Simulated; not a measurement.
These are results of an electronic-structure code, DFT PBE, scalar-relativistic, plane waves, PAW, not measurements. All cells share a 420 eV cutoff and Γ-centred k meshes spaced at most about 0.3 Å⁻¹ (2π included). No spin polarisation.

Temperature and zero-point effects are left out.

Two relaxed structures of La2SnO5:

A.

```cif
data_structure
_symmetry_space_group_name_H-M 'I4mm'
_symmetry_Int_Tables_number 107
_cell_length_a 3.9557
_cell_length_b 3.9557
_cell_length_c 16.5552
_cell_angle_alpha 90.000
_cell_angle_beta 90.000
_cell_angle_gamma 90.000
_cell_volume 259.05
loop_
_atom_site_label
_atom_site_type_symbol
_atom_site_symmetry_multiplicity
_atom_site_Wyckoff_symbol
_atom_site_fract_x
_atom_site_fract_y
_atom_site_fract_z
_atom_site_occupancy
La1 La 2 a 0.00000 0.00000 0.35630 1
La2 La 2 a 0.50000 0.50000 0.20000 1
Sn1 Sn 2 a 0.00000 0.00000 0.00846 1
O1 O 2 a 0.00000 0.00000 0.12643 1
O2 O 4 b 0.00000 0.50000 0.46430 1
O3 O 4 b 0.50000 0.00000 0.27661 1
```

B.

```cif
data_structure
_symmetry_space_group_name_H-M 'Pbam'
_symmetry_Int_Tables_number 55
_cell_length_a 6.6587
_cell_length_b 9.7802
_cell_length_c 3.4160
_cell_angle_alpha 90.000
_cell_angle_beta 90.000
_cell_angle_gamma 90.000
_cell_volume 222.46
loop_
_atom_site_label
_atom_site_type_symbol
_atom_site_symmetry_multiplicity
_atom_site_Wyckoff_symbol
_atom_site_fract_x
_atom_site_fract_y
_atom_site_fract_z
_atom_site_occupancy
La1 La 4 h 0.55652 0.83206 0.50000 1
Sn1 Sn 2 a 0.00000 0.00000 0.00000 1
O1 O 4 h 0.83078 0.07521 0.50000 1
O2 O 4 g 0.14746 0.19012 0.00000 1
O3 O 2 c 0.50000 0.00000 0.00000 1
```

**Question.** Which form is favoured at zero pressure, and by what margin per atom?

**Answer.** B is lower, by 30 meV/atom. A has space group I4mm (No. 107), 16.2 Å³/atom and a gap of 0.82 eV on its mesh; B has space group Pbam (No. 55), 13.9 Å³/atom and a gap of 2.11 eV. Counting O atoms around La and Sn (those within 1.25 times the shortest such distance or 1.15 times the sum of covalent radii, 1.27 where that leaves under three; a plus sign parts nearer from farther groups), A has La 4+4, Sn 5 and B has La 8+1, Sn 6. The denser one is the lower, and pressure would at first widen the difference. In A, around La on its first site lie 4 O at 2.38 Å, 4 O at 2.67 Å and 4 Sn at 3.76 Å; around Sn lie 1 O at 1.95 Å, 4 O at 2.11 Å and 4 La at 3.76 Å; O on a site of symmetry 4mm has 1 Sn at 1.95 Å; 3 more sites not described. In B, around La lie 2 O at 2.40 Å, 6 O at 2.59–2.73 Å, 1 O at 3.00 Å, 3 La at 3.37–3.42 Å, 4 Sn at 3.69–3.79 Å and 2 La at 3.70 Å; Sn is surrounded by 6 O at 2.10–2.17 Å, 2 O at 3.33 Å, 2 Sn at 3.42 Å and 8 La at 3.69–3.79 Å; around O on a site of symmetry m lie 2 Sn at 2.17 Å, 2 La at 2.62–2.73 Å, 1 O at 2.69 Å, 4 O at 2.88–2.94 Å, 1 La at 3.00 Å and 4 O at 3.11 Å; 2 more sites not described. Both come from invented guesses.

Kohn–Sham gaps at this level usually fall short of measured ones. Cells relaxed within their symmetry can be saddle points.
